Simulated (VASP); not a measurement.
# GePt2 (R-3m) in VASP: notebook

The runs below take GePt2 through single point, relaxation of cell and atoms, with PBE.

Program: VASP 6.6.1. These are calculated values, not measurements. Logs are shortened: lines on timing, memory, paths and dates and some standing lists are left out, and cuts for length are marked.

### Step 1. The structure

Symmetry: R-3m, No. 166, trigonal system. The conventional cell has a = 3.308 Å, b = 3.308 Å, c = 14.986 Å, α = 90.00°, β = 90.00°, γ = 120.00°. Ge (site symmetry -3m) is surrounded by 6 Pt at 2.28 Å. Pt (site symmetry 3m) is surrounded by 3 Ge at 2.28 Å.

The cell was built by a generator and needn't be a form met in nature.

### Step 2. Single point, PBE

INCAR

```
SYSTEM = GePt2
PREC = Accurate
ENCUT = 520
EDIFF = 1E-6
ISMEAR = 0
SIGMA = 0.1
LREAL = .False.
LASPH = .True.
NELM = 100
ALGO = Normal
ISIF = 2
LWAVE = .False.
LCHARG = .False.
GGA = PE
NBANDS = 24
```

KPOINTS

```
Automatic mesh
0
Gamma
  6 6 6
  0 0 0
```

POSCAR

```
GePt2
1.0
    1.6539052643      0.9548826495      4.9952169884
   -1.6539052643      0.9548826495      4.9952169884
    0.0000000000     -1.9097652991      4.9952169884
Ge Pt
1 2
Direct
    0.0000000000      0.0000000000      0.0000000000
    0.7500000000      0.7500000000      0.7500000000
    0.2500000000      0.2500000000      0.2500000000
```

Potentials or basis: VASP PAW PBE potentials, release 64 (Ge_d, Pt).

Run with:

```
$ cat potpaw_PBE.64/Ge_d/POTCAR potpaw_PBE.64/Pt/POTCAR > POTCAR
$ mpirun -np 1 vasp_std > vasp.out
```

OUTCAR:

```text
SYSTEM = GePt2
   PREC = Accurate
   ENCUT = 520
   EDIFF = 1E-6
   ISMEAR = 0
   LREAL = .False.
   LASPH = .True.
   NELM = 100
   ISIF = 2
   GGA = PE

 ion  position               nearest neighbor table
   1  0.000  0.000  0.000-   2 2.28   3 2.28   2 2.28   2 2.28   3 2.28   3 2.28
   2  0.750  0.750  0.750-   1 2.28   1 2.28   1 2.28   3 3.14   3 3.14   3 3.14   3 3.14   3 3.14
                             3 3.14
   3  0.250  0.250  0.250-   1 2.28   1 2.28   1 2.28   2 3.14   2 3.14   2 3.14   2 3.14   2 3.14
                             2 3.14

  LATTYP: Found a trigonal (rhomboedric) cell.
 ALAT       =     5.3478403359
 COS(alpha) =     0.8087090652

  Lattice vectors:

 A1 = (   1.6539052643,   0.9548826495,   4.9952169884)
 A2 = (  -1.6539052643,   0.9548826495,   4.9952169884)
 A3 = (   0.0000000000,  -1.9097652991,   4.9952169884)

Analysis of symmetry for initial positions (statically):
=====================================================================
 Subroutine PRICEL returns:
 Original cell was already a primitive cell.

 Routine SETGRP: Setting up the symmetry group for a
 trigonal (rhombohedral) supercell.

 Subroutine GETGRP returns: Found 12 space group operations
 (whereof 12 operations were pure point group operations)
 out of a pool of 12 trial point group operations.

The static configuration has the point symmetry D_3d.

Analysis of symmetry for dynamics (positions and initial velocities):
=====================================================================
 Subroutine PRICEL returns:
 Original cell was already a primitive cell.

 Routine SETGRP: Setting up the symmetry group for a
 trigonal (rhombohedral) supercell.

 Subroutine GETGRP returns: Found 12 space group operations
 (whereof 12 operations were pure point group operations)
 out of a pool of 12 trial point group operations.

The dynamic configuration has the point symmetry D_3d.

 Subroutine INISYM returns: Found 12 space group operations
 (whereof 12 operations are pure point group operations),
 and found     1 'primitive' translations

----------------------------------------------------------------------------------------

                                     Primitive cell

  volume of cell :      47.3332
[... 86 lines left out ...]
   LNONCOLLINEAR =      F non collinear calculations
   LSORBIT =      F    spin-orbit coupling
   LASPH  =      T    aspherical Exc in radial PAW
   ENCUT  =  520.0 eV  38.22 Ry    6.18 a.u.   9.94  9.94  9.94*2*pi/ulx,y,z
   NELM   =    100;   NELMIN=  2; NELMDL= -5     # of ELM steps
   EDIFF  = 0.1E-05   stopping-criterion for ELM
   LREAL  =      F    real-space projection
   EDIFFG = 0.1E-04   stopping-criterion for IOM
   NSW    =      0    number of steps for IOM
   IBRION =     -1    ionic relax: 0-MD 1-quasi-New 2-CG
   NFREE  =      0    steps in history (QN), initial steepest desc. (CG)
   ISIF   =      2    stress and relaxation
   ISYM   =      2    0-nonsym 1-usesym 2-fastsym
   POTIM  = 0.5000    time-step for ionic-motion
   TEBEG  =    0.0;   TEEND  =   0.0 temperature during run
   PSTRESS=    0.0 pullay stress
   NELECT =      34.0000    total number of electrons
   NUPDOWN=      -1.0000    fix difference up-down
   EMIN   =  10.00;   EMAX   =-10.00  energy-range for DOS
   EFERMI =   0.00;   METHOD = LEGACY
   ISMEAR =     0;   SIGMA  =   0.10  broadening in eV -4-tet -1-fermi 0-gaus
   EFERMI_NEDOS =   21; number of points for ismear=-14 and -15
   IALGO  =     38    algorithm
   IMIX   =      4    mixing-type and parameters
     AMIX     =   0.40;   BMIX     =  1.00
     AMIX_MAG =   1.60;   BMIX_MAG =  1.00
  volume/ion in A,a.u.               =      15.78       106.47
  Fermi-wavevector in a.u.,A,eV,Ry     =   1.466152  2.770626 29.247115  2.149602
  Thomas-Fermi vector in A             =   2.581924
   LORBIT       =      0    0 simple, 1 ext, 2 COOP (PROOUT), +10 PAW based schemes
   GGA     = PE    functional components
   LHFCALC =     F    Hartree Fock is set to
   AEXX    =    0.0000 exact exchange contribution
   IVDW    =     0    specifies the selected vdW correction
   LEPSILON=     F    determine dielectric tensor
   LRPA    =     F    only Hartree local field effects (RPA)
 non-spin polarized calculation
 Gauss-broadening in eV      SIGMA  =   0.10
  energy-cutoff  :      520.00
  volume of cell :       47.33
 maximum number of plane-waves:      1299
   NGX = 19   NGY = 19   NGZ = 19

 number of electron      33.9999998 magnetization

 Free energy of the ion-electron system (eV)
  ---------------------------------------------------
  ext. energy  EPLUGINS =         0.00000000
  ---------------------------------------------------
  free energy    TOTEN  =       -15.16240286 eV

  energy without entropy =      -15.15531308  energy(sigma->0) =      -15.15885797

 E-fermi :  10.0049     XC(G=0): -12.6331

 val. band max:        9.9206754893   @ k =   0.5000   0.3333   0.0000
 cond. band min:      10.0350004909   @ k =  -0.3333   0.1667   0.1667
 fundamental gap:      0.1143250016
 Fermi energy:        10.0049297422

 k-point     1 :       0.0000    0.0000    0.0000
  band No.  band energies     occupation
      1     -15.1462      2.00000
      2     -15.1462      2.00000
      3     -15.0489      2.00000
      4     -15.0489      2.00000
      5     -15.0485      2.00000
      6      -3.3324      2.00000
[... 637 lines left out ...]
     23      19.5629      0.00000
     24      20.5991      0.00000

 [... further k-points ...]

------------------------ aborting loop because EDIFF is reached ----------------------------------------

  FORCE on cell =-STRESS in cart. coord.  units (eV):
  Direction    XX          YY          ZZ          XY          YZ          ZX
  --------------------------------------------------------------------------------------
  -------------------------------------------------------------------------------------
  Total       13.9418456     13.9418456      9.7793208      0.0000000     -0.0000000      0.0000000
  in kB      471.9159012    471.9159012    331.0190841      0.0000000     -0.0000000      0.0000000
  external PRESSURE =     424.9502955 kB  Pullay stress =       0.0000000 kB

 VOLUME and BASIS-vectors are now :
 -----------------------------------------------------------------------------
  energy-cutoff  :      520.00
  volume of cell :       47.33
      direct lattice vectors                 reciprocal lattice vectors
     1.653905264  0.954882650  4.995216988     0.302314776  0.174541517  0.066730501
    -1.653905264  0.954882650  4.995216988    -0.302314776  0.174541517  0.066730501
     0.000000000 -1.909765299  4.995216988     0.000000000 -0.349083035  0.066730501

 POSITION                                       TOTAL-FORCE (eV/Angst)
 -----------------------------------------------------------------------------------
      0.00000      0.00000      0.00000         0.000000     -0.000000     -0.000000
      0.00000     -0.00000     11.23924         0.000000     -0.000000      5.361556
      0.00000     -0.00000      3.74641         0.000000      0.000000     -5.361556
 -----------------------------------------------------------------------------------
    total drift:                                0.000000      0.000000     -0.000000

  FREE ENERGIE OF THE ION-ELECTRON SYSTEM (eV)
  ---------------------------------------------------
  free  energy   TOTEN  =       -15.1624028648 eV

  energy  without entropy=      -15.1553130770  energy(sigma->0) =      -15.15885797
```

Run time: 52 s. Hardware: 1 thread of Intel Xeon Platinum 8488C (Sapphire Rapids), shared host; peak memory 0.24 GiB.

What came out:

* Free energy: -15.1624 eV
* Pressure: 42.5 GPa
* Largest force: 5.362 eV/Å
* Band gap on the k mesh: none (metal or under the smearing width)

Forces in eV/Å, atoms in the order of the input:
```
Ge   0.000  0.000  0.000
Pt   0.000  0.000  5.362
Pt   0.000  0.000 -5.362
```

Stress tensor (GPa, compression positive):
```
47.19  0.00  0.00
 0.00 47.19  0.00
 0.00  0.00 33.10
```

Caveat: the k mesh is coarse (spacing up to 0.37 Å⁻¹), so the values aren't converged; the pressure on the cell as given is tens of GPa; forces of over 1 eV/Å show positions far from the minimum, so gaps and moduli don't describe the material at rest. The run has no spin-orbit coupling, so splittings on Pt are missing.

### Step 3. Single point, PBE

This run uses another cell than the first one, of 17.00 Å³/atom, 1.078 times its volume.

INCAR

```
PREC = Accurate ; ENCUT = 520
EDIFF = 1E-7 ; ISMEAR = 0
SIGMA = 0.1 ; LREAL = False
LASPH = True ; NELM = 100
ALGO = Normal ; ISIF = 2
LWAVE = False ; LCHARG = False
GGA = PE ; NBANDS = 24
```

KPOINTS

```
regular mesh
0
Gamma
  12 12 12
```

POSCAR

```
GePt2
1.0
    0.0000000000      2.9436064048      2.9436064048
    2.9436064048      0.0000000000      2.9436064048
    2.9436064048      2.9436064048      0.0000000000
Ge Pt
1 2
Direct
    0.0000000000      0.0000000000      0.0000000000
    0.2500000000      0.2500000000      0.2500000000
    0.7500000000      0.7500000000      0.7500000000
```

Potentials or basis: VASP PAW PBE potentials, release 64 (Ge_d, Pt).

Run with:

```
$ cat potpaw_PBE.64/Ge_d/POTCAR potpaw_PBE.64/Pt/POTCAR > POTCAR
$ mpirun -np 1 vasp_std > vasp.out
```

OUTCAR:

```text
PREC = Accurate
   ENCUT = 520
   EDIFF = 1E-7
   ISMEAR = 0
   LREAL = False
   LASPH = True
   NELM = 100
   ISIF = 2
   GGA = PE

 ion  position               nearest neighbor table
   1  0.000  0.000  0.000-   3 2.55   3 2.55   3 2.55   2 2.55   2 2.55   2 2.55   3 2.55   2 2.55

   2  0.250  0.250  0.250-   1 2.55   1 2.55   1 2.55   1 2.55   3 2.94   3 2.94   3 2.94   3 2.94
                             3 2.94   3 2.94
   3  0.750  0.750  0.750-   1 2.55   1 2.55   1 2.55   1 2.55   2 2.94   2 2.94   2 2.94   2 2.94
                             2 2.94   2 2.94

  LATTYP: Found a face centered cubic cell.
 ALAT       =     5.8872128096

  Lattice vectors:

 A1 = (   0.0000000000,   2.9436064048,   2.9436064048)
 A2 = (   2.9436064048,   0.0000000000,   2.9436064048)
 A3 = (   2.9436064048,   2.9436064048,   0.0000000000)

Analysis of symmetry for initial positions (statically):
=====================================================================
 Subroutine PRICEL returns:
 Original cell was already a primitive cell.

 Routine SETGRP: Setting up the symmetry group for a
 face centered cubic supercell.

[... 168 lines left out ...]

 E-fermi :   9.2245     XC(G=0): -12.2507

 val. band max:        9.1991586919   @ k =  -0.2500   0.4167   0.1667
 cond. band min:       9.2363421684   @ k =  -0.3333   0.4167   0.1667
 fundamental gap:      0.0371834765
 Fermi energy:         9.2245242984

 k-point     1 :       0.0000    0.0000    0.0000
  band No.  band energies     occupation
      1     -16.0485      2.00000
      2     -16.0485      2.00000
      3     -16.0485      2.00000
      4     -16.0193      2.00000
      5     -16.0193      2.00000
      6      -3.1483      2.00000
[... 637 lines left out ...]
     23      18.4768      0.00000
     24      19.4285      0.00000

 [... further k-points ...]

------------------------ aborting loop because EDIFF is reached ----------------------------------------

  FORCE on cell =-STRESS in cart. coord.  units (eV):
  Direction    XX          YY          ZZ          XY          YZ          ZX
  --------------------------------------------------------------------------------------
  -------------------------------------------------------------------------------------
  Total        0.0072687      0.0072687      0.0072687      0.0000000      0.0000000     -0.0000000
  in kB        0.2282958      0.2282958      0.2282958      0.0000000      0.0000000     -0.0000000
  external PRESSURE =       0.2282958 kB  Pullay stress =       0.0000000 kB

 VOLUME and BASIS-vectors are now :
 -----------------------------------------------------------------------------
  energy-cutoff  :      520.00
  volume of cell :       51.01
      direct lattice vectors                 reciprocal lattice vectors
     0.000000000  2.943606405  2.943606405    -0.169859666  0.169859666  0.169859666
     2.943606405  0.000000000  2.943606405     0.169859666 -0.169859666  0.169859666
     2.943606405  2.943606405  0.000000000     0.169859666  0.169859666 -0.169859666

 POSITION                                       TOTAL-FORCE (eV/Angst)
 -----------------------------------------------------------------------------------
      0.00000      0.00000      0.00000         0.000000      0.000000      0.000000
      1.47180      1.47180      1.47180        -0.000000     -0.000000     -0.000000
      4.41541      4.41541      4.41541         0.000000      0.000000      0.000000
 -----------------------------------------------------------------------------------
    total drift:                                0.000000     -0.000000      0.000000

  FREE ENERGIE OF THE ION-ELECTRON SYSTEM (eV)
  ---------------------------------------------------
  free  energy   TOTEN  =       -17.7942772046 eV

  energy  without entropy=      -17.7836868386  energy(sigma->0) =      -17.78898202
```

OSZICAR:

```text
N       E                     dE             d eps       ncg     rms          rms(c)
DAV:   1     0.257894107754E+03    0.25789E+03   -0.16590E+04  4344   0.305E+03
DAV:   2     0.969828793573E+01   -0.24820E+03   -0.23151E+03  3592   0.676E+02
DAV:   3    -0.178215496892E+02   -0.27520E+02   -0.27117E+02  4128   0.122E+02
DAV:   4    -0.185903143676E+02   -0.76876E+00   -0.76848E+00  3992   0.205E+01
DAV:   5    -0.186085580481E+02   -0.18244E-01   -0.18243E-01  4320   0.349E+00    0.133E+01
DAV:   6    -0.178634068608E+02    0.74515E+00   -0.21305E+00  3712   0.111E+01    0.646E+00
DAV:   7    -0.178126658306E+02    0.50741E-01   -0.68010E-02  4680   0.429E+00    0.361E+00
DAV:   8    -0.177949026306E+02    0.17763E-01   -0.24887E-02  4776   0.186E+00    0.221E-01
DAV:   9    -0.177942607382E+02    0.64189E-03   -0.29379E-03  4640   0.104E+00    0.998E-02
DAV:  10    -0.177942725544E+02   -0.11816E-04   -0.17680E-04  4208   0.109E-01    0.326E-02
DAV:  11    -0.177942760831E+02   -0.35287E-05   -0.75305E-06  4112   0.315E-02    0.842E-03
DAV:  12    -0.177942771760E+02   -0.10929E-05   -0.62704E-07  4120   0.680E-03    0.150E-03
DAV:  13    -0.177942772046E+02   -0.28548E-07   -0.15338E-07  3488   0.234E-03
   1 F= -.17794277E+02 E0= -.17788982E+02  d E =-.105904E-01
```

Run time: 44 s. Hardware: 1 thread of Intel Xeon Platinum 8488C (Sapphire Rapids), shared host; peak memory 0.22 GiB.

What came out:

* Free energy: -17.7943 eV
* Pressure: 0.0 GPa
* Band gap on the k mesh: none (metal or under the smearing width)

Levels at points of the mesh, in eV from the Fermi level:
```
           k point  band 13  band 14  band 15  band 16  band 17  band 18  band 19  band 20  band 21  band 22
(0.00, 0.00, 0.00)    -2.04    -2.04    -0.76    -0.76     1.37     4.50     4.50     4.50     4.67     4.67
(0.50, 0.00, 0.00)    -3.43    -3.43    -3.38    -3.38    -2.96     2.70     3.58     3.58     7.04     7.04
(0.50, 0.50, 0.00)    -3.15    -3.15    -1.91    -1.25    -1.25    -0.85    -0.14     3.11     5.23    10.41
```

Spin-orbit coupling is left out, which matters for the levels of Pt.

(Continued in part 2 of 2.)
